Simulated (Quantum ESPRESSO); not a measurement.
The system is ReSe2.

```
Re Se
1.0
     3.28650   -2.01469    0.00000
     3.28650    2.01469    0.00000
    -0.00324    0.00000    4.63466
Re Se
1 2
Cartesian
  0.0000 0.0000 0.0000
  4.5206 0.0000 1.3390
  2.0491 0.0000 3.2957
```

The cell comes from a database or a generator and needn't be the stable form of this composition.

Base run:

- Program: Quantum ESPRESSO 7.5
- Functional: PBE
- Potentials or basis: GBRV 1.5 PBE
- Cutoff: 612 eV
- Density cutoff: 4898 eV
- k mesh: 6 × 6 × 4
- Occupations: gaussian, width 0.05 eV
- Spin: collinear spin, ferromagnetic start
- Starting moments: [3.0, 0.0, 0.0] μB
- Hubbard terms: Re d U = 6 eV

Its results: band gap on the k mesh none (metal or under the smearing width); pressure 11.9 GPa; largest force 1.712 eV/Å.

The run is repeated on the same cell with these changes: spin from collinear spin, ferromagnetic start to no spin polarisation; magnetic state asked for from fm to nm. What comes out?

Band gap on the k mesh none (metal or under the smearing width); pressure -0.8 GPa; largest force 0.751 eV/Å.

Caveats: forces of over 1 eV/Å show positions far from the minimum, so gaps and moduli don't describe the material at rest (some runs); U without spin polarisation on a metal has little footing (some runs).

Of two timed runs behind this (PBE+U single point; inputs of 3 atoms), the shorter took 54 s of wall time and the longer 63 s, on 2 MPI ranks of Intel Xeon Platinum 8488C (Sapphire Rapids). Launch command: `OMP_NUM_THREADS=1 mpirun -n 2 pw.x -nk 2 -in pw.in > pw.out`. The hosts were shared with other jobs, which can slow a run.
